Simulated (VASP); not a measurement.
The system is Hf3SnS4.

```
Hf Sn S
1.0
     3.20857    0.00000    0.00000
     0.00000    3.20857    0.00000
     0.00000    0.00000   15.77161
Hf Sn S
3 1 4
Direct
  0.50000 0.50000 0.25611
  0.50000 0.50000 0.50000
  0.50000 0.50000 0.74389
  0.50000 0.50000 0.00000
  0.00000 0.00000 0.86342
  0.00000 0.00000 0.13658
  0.00000 0.00000 0.37807
  0.00000 0.00000 0.62193
```

The cell was built by a generator and needn't be a form met in nature.

```yaml
Program: VASP 6.6.1
Task: relaxation of cell and atoms
Functional: PBE
Potentials_or_basis: VASP PAW PBE potentials, release 64 (Hf_pv, Sn_d, S)
Cutoff: 520 eV
k_mesh: 4 × 4 × 1
Occupations: gaussian, width 0.15 eV
Spin: no spin polarisation
```

At the start: pressure -10.2 GPa; volume 20.30 Å³/atom.

Problem. Where does the relaxation end?

Solution. Over 19 steps the energy falls by 500.5 meV/atom and the volume is 18.41 Å³/atom (-9.3 %); space group P4/mmm (No. 123, to 0.05 Å).

The path:
```csv
step,energy change (eV),largest force (eV/Å),pressure (GPa),volume (Å³)
1,0.0000,3.2439,-10.25,162.37
2,-3.1042,1.5223,7.72,132.80
3,-3.1061,1.5735,7.29,133.25
4,-3.4571,0.4523,-0.99,142.18
5,-3.4965,0.6406,0.85,139.89
6,-3.6056,0.6178,-0.62,142.11
7,-3.6576,0.5566,-1.90,144.35
8,-3.7317,0.5767,0.53,142.24
9,-3.7570,0.7465,3.58,139.97
10,-3.7846,0.7406,3.75,140.10
11,-3.8556,0.6622,4.24,140.50
12,-3.8944,0.4965,5.30,141.28
13,-3.9855,0.3505,1.45,145.78
14,-3.9923,0.3368,0.34,147.53
15,-3.9920,0.3410,-0.09,147.80
16,-3.9921,0.3348,0.00,147.66
17,-3.9963,0.2674,-0.01,147.59
18,-4.0034,0.0873,0.02,147.40
19,-4.0040,0.0395,-0.02,147.31
```

Final structure:
```
CELL_PARAMETERS angstrom
3.21935 0.00000 0.00000
0.00000 3.21935 0.00000
0.00000 0.00000 14.21368
ATOMIC_POSITIONS crystal
Hf 0.50000 0.50000 0.27048
Hf 0.50000 0.50000 0.50000
Hf 0.50000 0.50000 0.72952
Sn 0.50000 0.50000 0.00000
S 0.00000 0.00000 0.82173
S 0.00000 0.00000 0.17827
S 0.00000 0.00000 0.39244
S 0.00000 0.00000 0.60756
```

Caveat: the k mesh is coarse (spacing up to 0.49 Å⁻¹), so the values aren't converged.

The PBE cell relaxation behind this (8 atoms in its input) needed 4.6 min of wall time on one MPI rank of Intel Xeon Platinum 8488C (Sapphire Rapids). The command was `mpirun -np 1 vasp_std > vasp.out`. The host was shared with other jobs.
